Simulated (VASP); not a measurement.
# CdSe, response to an epitaxial strain: which settings are enough?

CdSe, P6_3mc (no. 186), 4 atoms in the cell. PBE with D3(BJ), relaxations at fixed in-plane lattice; PAW potentials Cd, Se (PBE set). VASP 6.6.1.

Wanted: D ln c / d ln a, c relaxed at each in-plane lattice within 0.03 d ln c / d ln a; biaxial modulus within 3 %.

The series start from Cutoff ENCUT (eV): 400; k mesh: 5 × 5 × 3; EDIFFG: -0.002; Largest in-plane strain: 0.02. Each series keeps the choices made before it, and each single choice may use up half of a tolerance. Times cover all steps of a run.

## Cutoff ENCUT (eV)

| Cutoff ENCUT (eV) | D ln c / d ln a, c relaxed at each in-plane lattice (d ln c / d ln a) | Biaxial modulus (GPa) |
|---|---|---|
| 250 | -0.905 | 81.02 |
| 300 | -0.921 | 78.17 |
| 350 | -0.955 | 77.9 |
| 400 | -0.944 | 78.76 |
| 450 | -0.927 | 78.65 |
| 500 (reference) | -0.922 | 78.22 |

Chosen: 450, the loosest value from which every tighter one stays within half of the tolerance.

## k mesh

| k mesh | D ln c / d ln a, c relaxed at each in-plane lattice (d ln c / d ln a) | Biaxial modulus (GPa) | Time (s) |
|---|---|---|---|
| 3 × 3 × 2 | -0.943 | 79.92 | 180 |
| 4 × 4 × 2 | -0.920 | 80.37 | 175 |
| 5 × 5 × 3 | -0.927 | 78.65 | 203 |
| 6 × 6 × 3 | -0.926 | 78.46 | 259 |
| 8 × 8 × 5 (reference) | -0.928 | 78.28 | 399 |

Chosen: 5 × 5 × 3.

## EDIFFG

| EDIFFG | D ln c / d ln a, c relaxed at each in-plane lattice (d ln c / d ln a) | Biaxial modulus (GPa) |
|---|---|---|
| -0.05 | -0.887 | 77.37 |
| -0.02 | -0.907 | 78.43 |
| -0.01 | -0.913 | 78.84 |
| -0.005 | -0.918 | 79.03 |
| -0.002 | -0.927 | 78.65 |
| -0.0005 (reference) | -0.930 | 78.39 |

Chosen: -0.005.

## Largest in-plane strain

| Largest in-plane strain | D ln c / d ln a, c relaxed at each in-plane lattice (d ln c / d ln a) | Biaxial modulus (GPa) |
|---|---|---|
| 0.03 | -0.926 | 78.42 |
| 0.02 | -0.918 | 79.03 |
| 0.01 | -0.906 | 79.58 |
| 0.005 (reference) | -0.912 | 79.27 |

Chosen: 0.03.

## All choices together

| Input | D ln c / d ln a, c relaxed at each in-plane lattice (d ln c / d ln a) | Biaxial modulus (GPa) |
|---|---|---|
| only the atoms relax, so c stays (naive) | 0.000 | 114.9 |
| chosen settings | -0.926 | 78.42 |
| reference settings throughout | -0.924 | 77.83 |

The tolerance is met.

## The input

INCAR.step1:
```
SYSTEM = CdSe
  PREC = Accurate
  ENCUT = 450
  EDIFF = 1E-8
  ISMEAR = 0
  SIGMA = 0.05
  LREAL = .FALSE.
  LASPH = .TRUE.
  NELM = 100
  ALGO = Normal
  LWAVE = .FALSE.
  LCHARG = .FALSE.
  GGA = PE
  IVDW = 12
  IBRION = 2
  NSW = 60
  ISIF = 3
  EDIFFG = -0.002
  POTIM = 0.5
  KPAR = 4
```

INCAR.step2, as INCAR.step1 but for:
```
- EDIFFG = -0.002
+ EDIFFG = -0.005
+ LATTICE_CONSTRAINTS = .FALSE. .FALSE. .TRUE.
```

KPOINTS:
```
Automatic mesh
0
Gamma
  5 5 3
  0 0 0
```

POSCAR.step1:
```
CdSe
1.0
    4.3000000000      0.0000000000      0.0000000000
   -2.1500000000      3.7239092400      0.0000000000
    0.0000000000      0.0000000000      7.0200000000
Cd Se
2 2
Direct
    0.6666666700      0.3333333300      0.5000000000
    0.3333333300      0.6666666700      0.0000000000
    0.6666666700      0.3333333300      0.8850000000
    0.3333333300      0.6666666700      0.3850000000
```

POSCAR.step2:
```
CdSe
1.0
    4.3275590455      0.0000000000      0.0000000000
   -2.1637795227      3.7477760736      0.0000000000
    0.0000000000      0.0000000000      7.0680687520
Cd Se
2 2
Direct
    0.6666666700      0.3333333300      0.5048359479
    0.3333333300      0.6666666700      0.0048359479
    0.6666666700      0.3333333300      0.8801640521
    0.3333333300      0.6666666700      0.3801640521
```

POSCAR.step4:
```
CdSe
1.0
    4.1977322741      0.0000000000      0.0000000000
   -2.0988661371      3.6353427914      0.0000000000
    0.0000000000      0.0000000000      7.0680687520
Cd Se
2 2
Direct
    0.6666666700      0.3333333300      0.5048359479
    0.3333333300      0.6666666700      0.0048359479
    0.6666666700      0.3333333300      0.8801640521
    0.3333333300      0.6666666700      0.3801640521
```

POSCAR.step6:
```
CdSe
1.0
    4.2626456598      0.0000000000      0.0000000000
   -2.1313228299      3.6915594325      0.0000000000
    0.0000000000      0.0000000000      7.0680687520
Cd Se
2 2
Direct
    0.6666666700      0.3333333300      0.5048359479
    0.3333333300      0.6666666700      0.0048359479
    0.6666666700      0.3333333300      0.8801640521
    0.3333333300      0.6666666700      0.3801640521
```

POSCAR.step8:
```
CdSe
1.0
    4.3924724312      0.0000000000      0.0000000000
   -2.1962362156      3.8039927147      0.0000000000
    0.0000000000      0.0000000000      7.0680687520
Cd Se
2 2
Direct
    0.6666666700      0.3333333300      0.5048359479
    0.3333333300      0.6666666700      0.0048359479
    0.6666666700      0.3333333300      0.8801640521
    0.3333333300      0.6666666700      0.3801640521
```

POSCAR.step10:
```
CdSe
1.0
    4.4573858169      0.0000000000      0.0000000000
   -2.2286929084      3.8602093558      0.0000000000
    0.0000000000      0.0000000000      7.0680687520
Cd Se
2 2
Direct
    0.6666666700      0.3333333300      0.5048359479
    0.3333333300      0.6666666700      0.0048359479
    0.6666666700      0.3333333300      0.8801640521
    0.3333333300      0.6666666700      0.3801640521
```

Commands (each step's output is kept before the next begins):
```
cat potpaw_PBE.64/Cd/POTCAR potpaw_PBE.64/Se/POTCAR > POTCAR
cp INCAR.step1 INCAR
cp POSCAR.step1 POSCAR
mpirun -np 4 vasp_std > vasp.out
# POSCAR: the relaxed cell with a and b scaled by 1
cp INCAR.step2 INCAR
cp POSCAR.step2 POSCAR
mpirun -np 4 vasp_std > vasp.out
cp CONTCAR POSCAR
mpirun -np 4 vasp_std > vasp.out
# POSCAR: the relaxed cell with a and b scaled by 0.97
cp POSCAR.step4 POSCAR
mpirun -np 4 vasp_std > vasp.out
cp CONTCAR POSCAR
mpirun -np 4 vasp_std > vasp.out
# POSCAR: the relaxed cell with a and b scaled by 0.985
cp POSCAR.step6 POSCAR
mpirun -np 4 vasp_std > vasp.out
cp CONTCAR POSCAR
mpirun -np 4 vasp_std > vasp.out
# POSCAR: the relaxed cell with a and b scaled by 1.015
cp POSCAR.step8 POSCAR
mpirun -np 4 vasp_std > vasp.out
cp CONTCAR POSCAR
mpirun -np 4 vasp_std > vasp.out
# POSCAR: the relaxed cell with a and b scaled by 1.03
cp POSCAR.step10 POSCAR
mpirun -np 4 vasp_std > vasp.out
cp CONTCAR POSCAR
mpirun -np 4 vasp_std > vasp.out
```

The chosen input took VASP 6.6.1 191 s on 4 cores (AMD EPYC 9R45 (Zen 5)), a shared host.

## An input that fails: the whole cell relaxes, so the strain is gone

It runs to its end, but against the unchanged starting input it is off by 0.934 d ln c / d ln a in the D ln c / d ln a, c relaxed at each in-plane lattice, 100 % in the biaxial modulus.

Changes against the starting input:
```
(steps 2 and 3 and 4 and 5 and 6 and 7 and 8 and 9 and 10 and 11)
- LATTICE_CONSTRAINTS = .FALSE. .FALSE. .TRUE.
```
